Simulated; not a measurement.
# ThI3 (ReO3 type): equation of state

An exercise on one series of results from a longer session: the logs are not shown, and one member is left open.

Program: an electronic-structure code. Level of theory: DFT PBEsol, scalar-relativistic, plane waves, PAW. These are calculated values, not measurements.

### The system as given

It takes space group Pm-3m (No. 221, cubic). The conventional cell has a = 6.090 Å, b = 6.090 Å, c = 6.090 Å, α = 90.00°, β = 90.00°, γ = 90.00°. Around Th (site symmetry m-3m) lie 6 I at 3.05 Å. Around I (site symmetry 4/mmm) lie 2 Th at 3.05 Å.

Structure file:

```
Th I
1.0
     6.09048    0.00000    0.00000
     0.00000    6.09048    0.00000
     0.00000    0.00000    6.09048
Th I
1 3
Direct
  0.00000 0.00000 0.00000
  0.50000 0.00000 0.00000
  0.00000 0.00000 0.50000
  0.00000 0.50000 0.00000
```

An earlier run at PBEsol left this cell at 56.480 Å³/atom and -0.02 GPa (6×6×6 mesh).

Volume factors to run: 0.980, 1.020, 0.960, 1.040.

Set-up of the first run:

Contents of input.yaml:

```yaml
crystal:
  lattice:
    - [6.0496014123, 0.0, 0.0]
    - [0.0, 6.0496014123, 0.0]
    - [0.0, 0.0, 6.0496014123]
  atoms:
    - { symbol: Th, position: [0.0, 0.0, 0.0] }
    - { symbol: I, position: [0.5, 0.0, 0.0] }
    - { symbol: I, position: [0.0, 0.0, 0.5] }
    - { symbol: I, position: [0.0, 0.5, 0.0] }
basis:
  ecutwfc: 420
  ecutrho_ratio: 4
kpoints:
  mp_grid: { grid: [6, 6, 6] }
hamiltonian:
  xc: pbesol
scf:
  occupations: { method: gaussian, width: 0.05 }
output:
  forces: true
  stress: true
  eigenvalues: true
```

Command:

```sh
dft run input.yaml --threads 4 --pin off --max-ram 4096MiB --backend cpu --events-out ev --progress --plain --runs-dir out
```

Among the steps run: At 0.980 of the relaxed volume; Scaling the volume by 1.020; Volume × 0.960; Volume × 1.040.

One table of the session follows, with a row left open; its other results are not shown here.

It belongs to the step «The fit». 

```
volume (Å³/atom)  energy (meV/atom)  pressure (GPa)
          54.221               8.50            1.28
          55.350               1.97            0.59
          56.480               0.00           -0.02
          57.610                  ?               ?
          58.739               7.80           -1.04
```

Estimate the missing values for volume (Å³/atom) = 57.610.

Worked estimate for «energy (meV/atom)». A straight line through the neighbours (56.480, 0.00) and (58.739, 7.80) gives 0.00 + (7.80 − 0.00) × (57.610 − 56.480) / (58.739 − 56.480) = 3.90; a parabola fitted to 3 rows on both sides gives 1.95.

The run gave: energy (meV/atom): 2.09; pressure (GPa): -0.56. In «energy (meV/atom)» the line misses by +1.81 and the parabola by -0.14.

Caveats from the session: Warnings in the runs' records: xc potential rough in thin density.

Time and hardware: 5 of the runs behind this (PBEsol single point; inputs of 4 atoms) took 6 to 29 s of wall time each (median 6.2 s), on 4 threads of Arm Neoverse N1. The hosts were shared, so the times are rough. The program was a development build.
